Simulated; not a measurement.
Relaxation: PbIBr

The input file (plane waves):

```yaml
crystal:
  lattice:
    - [4.522269, 0.0, 0.0]
    - [0.0, 4.522269, 0.0]
    - [0.0, 0.0, 9.391599]
  atoms:
    - { symbol: Pb, position: [0.25, 0.25, 0.16392] }
    - { symbol: Pb, position: [0.75, 0.75, 0.83608] }
    - { symbol: I, position: [0.25, 0.25, 0.66297] }
    - { symbol: I, position: [0.75, 0.75, 0.33703] }
    - { symbol: Br, position: [0.75, 0.25, 0.0] }
    - { symbol: Br, position: [0.25, 0.75, 0.0] }
  symmetry: { tolerance: 0.0003 }
kpoints:
  mp_grid: { grid: [4, 4, 2], shift: [0, 0, 0] }
magnetization:
  spin_polarized: false
scf:
  occupations: { method: fermi_dirac }
  lower_state_search: light
  mixing: { preconditioner: local_kerker }
hamiltonian:
  pseudopotentials: { kind: paw }
  xc: pbe
basis:
  ecutwfc: 420
  ecutrho_ratio: 4
output:
  forces: true
  stress: true
  eigenvalues: true
relax:
  max_steps: 40
  cell: {}
```

Run with:

```bash
dft run input.yaml --threads 1 --pin off --max-ram 2560MiB --backend cpu --events-out ev --progress --plain --runs-dir out
```

Origin of the cell: a known structure type with other elements, at an estimated volume, so it need not be a known compound.

The smearing width isn't typed, so it takes its default of 0.1 eV.

Output (shortened):

```
SCF iter   1: F=—  HF=-44406.746399 eV  Δρ=1.52e-3  dr2=1.36e-2
SCF iter   2: F=—  HF=-44406.747563 eV  Δρ=8.79e-4  dr2=1.79e-3
SCF iter   3: F=—  HF=-44406.747720 eV  Δρ=5.10e-4  dr2=4.63e-4
SCF iter   4: F=—  HF=-44406.747910 eV  Δρ=6.52e-5  dr2=2.47e-5
SCF iter   5: F=—  HF=-44406.748009 eV  Δρ=1.66e-5  dr2=2.05e-6
SCF iter   6: F=-44406.748009 eV  HF=-44406.748009 eV  Δρ=3.19e-6  dr2=5.08e-8
relax step   1: F+E_penalty+E_count = -44406.748009 eV  Δ(F+E_penalty+E_count) = +0.000e0 eV  max|allowed force component| = 4.154e0 eV/Å  Δτ_max = 0.0000 Å  P = +11.410 GPa  Ω = 192.067 Å³ […]
relax step   2: F+E_penalty+E_count = -44408.460234 eV  Δ(F+E_penalty+E_count) = -1.712e0 eV  max|allowed force component| = 1.698e0 eV/Å  Δτ_max = 0.1998 Å  P = +4.863 GPa  Ω = 203.347 Å³  e […]
relax step   3: F+E_penalty+E_count = -44408.935369 eV  Δ(F+E_penalty+E_count) = -4.751e-1 eV  max|allowed force component| = 4.030e-1 eV/Å  Δτ_max = 0.1313 Å  P = +1.437 GPa  Ω = 214.153 Å³ […]
relax step   4: F+E_penalty+E_count = -44409.025742 eV  Δ(F+E_penalty+E_count) = -9.037e-2 eV  max|allowed force component| = 1.350e-1 eV/Å  Δτ_max = 0.0759 Å  P = +0.315 GPa  Ω = 215.844 Å³ […]
relax step   5: F+E_penalty+E_count = -44409.124871 eV  Δ(F+E_penalty+E_count) = -9.913e-2 eV  max|allowed force component| = 7.901e-2 eV/Å  Δτ_max = 0.1464 Å  P = -0.320 GPa  Ω = 211.674 Å³ […]
relax step   6: F+E_penalty+E_count = -44409.189431 eV  Δ(F+E_penalty+E_count) = -6.456e-2 eV  max|allowed force component| = 6.472e-2 eV/Å  Δτ_max = 0.1056 Å  P = +0.297 GPa  Ω = 204.362 Å³ […]
relax step   7: F+E_penalty+E_count = -44409.195348 eV  Δ(F+E_penalty+E_count) = -5.918e-3 eV  max|allowed force component| = 5.349e-2 eV/Å  Δτ_max = 0.0305 Å  P = +0.109 GPa  Ω = 206.558 Å³ […]
relax step   8: F+E_penalty+E_count = -44409.195440 eV  Δ(F+E_penalty+E_count) = -9.180e-5 eV  max|allowed force component| = 4.675e-2 eV/Å  Δτ_max = 0.0254 Å  P = -0.073 GPa  Ω = 207.769 Å³ […]
relax step   9: F+E_penalty+E_count = -44409.196418 eV  Δ(F+E_penalty+E_count) = -9.781e-4 eV  max|allowed force component| = 3.097e-3 eV/Å  Δτ_max = 0.0138 Å  P = -0.006 GPa  Ω = 207.169 Å³ […]
relax step  10: F+E_penalty+E_count = -44409.199223 eV  Δ(F+E_penalty+E_count) = -2.805e-3 eV  max|allowed force component| = 3.115e-3 eV/Å  Δτ_max = 0.0000 Å  P = +0.015 GPa  Ω = 207.169 Å³  stress off target by 3.21e-2 GPa […]
SCF 10 converged in 7 iterations: F = -44409.199223 eV  dr2 = 5.10e-11
basis re-selected at this cell: Δ(F+E_penalty+E_count) = -2.805e-3 eV, ΔP = +0.021 GPa vs the last step (what re-selecting the basis moved, of the pressure what is left beyond the Pulay corre […]
SCF converged after 7 iterations
Free energy (F): -44409.199223 eV
Harris-Foulkes:  -44409.199223 eV  (|F-HF|=2.18e-11)
Internal energy: -44409.199211 eV  (E = F + TS)
E sigma→0 (E₀):  -44409.199217 eV
Entropy (-TS):   -0.000012 eV (-0.002 meV/atom)
Fermi energy:    6.696512 eV
--- Per-component energies (eV) ---
  E_band       = -937.290518
  E_kinetic    = 1213.408402
  E_local      = -6745.096945  (includes V_loc(G=0)·N_el)
  E_nonlocal   = 659.039795
  E_hartree    = 3088.887059
  E_xc         = -1225.590727
  E_vxc        = -727.245076  (∫ρ·V_xc dr)
  E_paw        = -34930.913646  (= ΣΔE_a)
  E_vpaw       = -1515.171052  (= ΣTr[D̂ρ^β])
  E_aug_tail   = 0.000084  (compensation charges beyond the density's cutoff)
  E_ewald      = -6468.933234
  E_smearing   = -0.000012  (= −TS)
  Σ components = -44409.199223   (vs F -44409.199223, Δ=0.00e0)
--- Forces (eV/Å), atoms counted from 1 ---
  atom   1  Pb     0.000000     0.000000    -0.003115
  atom   2  Pb     0.000000     0.000000     0.003115
  atom   3  I      0.000000     0.000000     0.000410
  atom   4  I      0.000000     0.000000    -0.000410
  atom   5  Br    -0.000000     0.000000    -0.000000
  atom   6  Br    -0.000000     0.000000     0.000000
  max |Σ_I F_I| component: 2.74e-17 eV/Å
--- Stress (GPa, compression-positive) ---
        0.032130       0.000000       0.000000
        0.000000       0.032130       0.000000
        0.000000       0.000000      -0.019913
  P = ⅓ Tr σ = 0.0148 GPa (0.148 kbar)
--- Relaxed structure (9 steps of the walk, 9 accepted, 1 SCFs on fresh bases) ---
  F+E_penalty+E_count = -44409.199223 eV   max|allowed force component| = 3.115e-3 eV/Å   (the final SCF, on the basis selected at the relaxed cell)
  cell:  # Å, volume = 207.1691 Å³
    - [4.950138, 0.0, 0.0]
    - [0.0, 4.950138, 0.0]
    - [0.0, 0.0, 8.454547]
  atoms:
    - { symbol: Pb, position: [0.25, 0.25, 0.229261] }
    - { symbol: Pb, position: [0.75, 0.75, 0.770739] }
    - { symbol: I, position: [0.25, 0.25, 0.634495] }
    - { symbol: I, position: [0.75, 0.75, 0.365505] }
    - { symbol: Br, position: [0.75, 0.25, -4.617e-19] }
    - { symbol: Br, position: [0.25, 0.75, -4.617e-19] }
```

Caveats: no spin-orbit coupling, though heavy elements are present; the relaxation held the start's symmetry, so the end may be a saddle point.

Time: 37 s on 1 thread of Intel(R) Xeon(R) 6975P-C (Granite Rapids) (shared host), peak memory 0.55 GiB, from the program's own first density.
